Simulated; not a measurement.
Level of theory: DFT PBE, scalar-relativistic, plane waves, PAW. All cells share a 420 eV cutoff and Γ-centred k meshes spaced at most about 0.3 Å⁻¹ (2π included). No spin polarisation in the final relaxations.

All energies are static (0 K, no zero-point motion). All come from trial cells, and lower structures may exist.

Question: Order these relaxed structures of BeH2 by energy, lowest first, with the energy over the lowest of them.
1. Space group I-43m (No. 217), cubic, a = 7.160 Å. Be is surrounded by 4 H at 1.43 Å; H is surrounded by 2 Be at 1.43 Å.
2. Space group P6_122 (No. 178), hexagonal, a = 6.357 Å, c = 6.121 Å. Be has 4 H at 1.41 Å; H on its first site is surrounded by 2 Be at 1.41 Å; H on its second site has 2 Be at 1.41 Å.
3. Space group R-3m (No. 166), trigonal, a = 10.324 Å, c = 6.648 Å. Be is surrounded by 4 H at 1.41–1.43 Å; H on a site of symmetry 2 has 2 Be at 1.43 Å; H on a site of symmetry m is surrounded by 2 Be at 1.41 Å.
4. Space group I4_122 (No. 98), tetragonal, a = 4.972 Å, c = 9.532 Å. Be has 4 H at 1.43–1.44 Å; H on its first site is surrounded by 2 Be at 1.44 Å; around H on its second site lie 2 Be at 1.43 Å.

Answer: 1 (0 meV/atom), 3 (21 meV/atom), 2 (39 meV/atom), 4 (71 meV/atom). Forms: 1 I-43m; 3 R-3m; 2 P6_122; 4 I4_122. Counting H atoms around Be (those within 1.25 times the shortest such distance or 1.15 times the sum of covalent radii): cell 1 has Be 4; cell 3 has Be 4; cell 2 has Be 4; cell 4 has Be 4.

With hydrogen, zero-point motion can shift such differences by 10 meV/atom or more. Cells relaxed within their symmetry can be saddle points; a later kick test found a lower structure for BeH2 P6_122 and BeH2 I4_122. The I-43m cell of BeH2 came from shaking the R-3m one. The part of the Crystallography Open Database at hand lists BeH2 in space group No. 72, which no cell shown has. Some candidate types were left out of the draw beforehand, so a known form may be missing.

Timing: 4 of the runs behind this (PBE cell relaxation; inputs of 12 to 18 atoms) took 16 to 25 s of wall time each, on one thread of Arm Neoverse V1 or Arm Neoverse V2. Launch command: `dft run input.yaml --threads 1 --pin off --max-ram 2560MiB --backend cpu --events-out ev --progress --plain --runs-dir out`. The hosts were shared, and the program was a development build.
